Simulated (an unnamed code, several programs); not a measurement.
In2PN as one 4-atom ordering (P3m1) on the wurtzite lattice, relaxed with PBE in the unnamed code (plane waves, PAW): the symmetry is P3m1 (No. 156, trigonal); conventional cell a = 3.879 Å, c = 6.442 Å, 20.98 Å³ an atom. N is surrounded by 4 In at 2.19–2.32 Å; P is surrounded by 4 In at 2.49–2.58 Å; In is surrounded by 1 N at 2.19 Å and 3 P at 2.49 Å; In is surrounded by 3 N at 2.32 Å and 1 P at 2.58 Å. The cell was then scaled with its shape and fractional coordinates held, which makes it stiffer than a relaxed compression. Spin-unpolarised throughout. Whether this structure exists isn't addressed.

| V (Å³/atom) | E (meV/atom) |
| --- | --- |
| 19.726 | 21.62 |
| 20.355 | 5.15 |
| 20.985 | 0.00 |
| 22.244 | 16.59 |

Question: Pass a cubic E = c₀ + c₁u + c₂u² + c₃u³, with u = V − 20.828 Å³, through these points.

Answer: c₀ = 0.32, c₁ = -3.981, c₂ = 12.614, c₃ = -1.1921 (meV and Å³).

Question: Where is the minimum, and what bulk modulus follows?

Answer: dE/du = 0 at u = +0.161, so V₀ = 20.99 Å³. B = V₀ d²E/dV² = 20.99 × (2c₂ + 6c₃u) = 20.99 × 24.074 = 505 meV/Å³, and 1 meV/Å³ is 0.16022 GPa: 81 GPa. A third-order Birch-Murnaghan fit to all five points gives 21.00 Å³ and 80 GPa.

Question: Predict the energy and the pressure at the withheld volume, 21.614 Å³.

Answer: With u = +0.786: E ≈ 4.40 meV and P = −dE/dV ≈ -2.19 GPa. The run gives 4.29 meV and, from its stress, -2.17 GPa.

Time and hardware: 5 of the runs behind this (PBE single point; inputs of 4 atoms) needed 2.5 to 2.8 s of wall time each (median 2.6 s), on 2 threads of Arm Neoverse V1. Launch command: `dft run input.yaml --threads 2 --pin off --max-ram 2764MiB --backend cpu --events-out ev --progress --plain --runs-dir out`. The hosts were shared with other jobs. The unnamed code was a development build.
